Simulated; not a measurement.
The calculation used DFT PBE, scalar-relativistic, plane waves, PAW. Several structures of CdO2 from a search were relaxed, and the powder pattern of one of them was computed from 10° to 70° in 2θ (λ = 1.5406 Å).

Cu Kα1 powder pattern (kinematic, no thermal factors).
| 2θ (°) | relative intensity |
| --- | --- |
| 23.44 | 24 |
| 27.44 | 52 |
| 28.34 | 21 |
| 28.72 | 2 |
| 32.11 | 100 |
| 37.10 | 26 |
| 40.79 | 24 |
| 44.61 | 18 |
| 47.01 | 6 |
| 49.63 | 7 |
| 50.22 | 16 |
| 52.61 | 27 |
| 53.70 | 27 |
| 53.81 | 11 |
| 58.63 | 8 |
| 59.47 | 4 |
| 61.45 | 10 |
| 61.93 | 5 |
| 63.76 | 1 |
| 64.03 | 3 |
| 66.41 | 8 |
| 67.17 | 8 |
| 67.56 | 9 |
| 69.40 | 2 |

**Question.** Which structure gives it?
A.

Space group P-6m2 (No. 187). a = 3.472 Å, b = 3.472 Å, c = 3.935 Å, α = 90.00°, β = 90.00°, γ = 120.00°
```json
{"atom": "Cd", "site": "1b", "symmetry": "-6m2", "x": "0.0000", "y": "0.0000", "z": "0.5000"}
{"atom": "O", "site": "2i", "symmetry": "3m.", "x": "0.6667", "y": "0.3333", "z": "0.8142"}
```

B.

Space group Cmcm (No. 63). a = 3.405 Å, b = 7.584 Å, c = 6.293 Å, α = 90.00°, β = 90.00°, γ = 90.00°
```tsv
atom	site	symmetry	x	y	z
Cd	4c	m2m	0.0000	0.1863	0.2500
O	8f	m..	0.5000	0.0973	0.4818
```

C.

Space group I4/mcm (No. 140). a = 4.791 Å, b = 4.791 Å, c = 6.066 Å, α = 90.00°, β = 90.00°, γ = 90.00°
```tsv
atom	site	symmetry	x	y	z
Cd	4a	422	0.0000	0.0000	0.7500
O	8h	m.2m	0.1092	0.6092	0.0000
```

**Answer.** B. Its strongest line, at 2θ = 32.11°, has d = λ/(2 sin θ) = 2.785 Å and is the (1 1 1) reflection of the conventional Cmcm cell with a = 3.405 Å, b = 7.584 Å, c = 6.293 Å. The others have their strongest lines at 37.6° (P-6m2); 39.9° (I4/mcm). In energy it is the lowest of those shown.

These are computed cells and needn't be stable.

Cost: 3 of the runs behind this (PBE cell relaxation; inputs of 3 to 6 atoms) needed 9.8 to 49 s of wall time each, on one thread of AMD EPYC 9R45 (Zen 5). Launch command: `dft run input.yaml --threads 1 --pin off --max-ram 2560MiB --backend cpu --events-out ev --progress --plain --runs-dir out`. The hosts were shared, and the program was a development build.
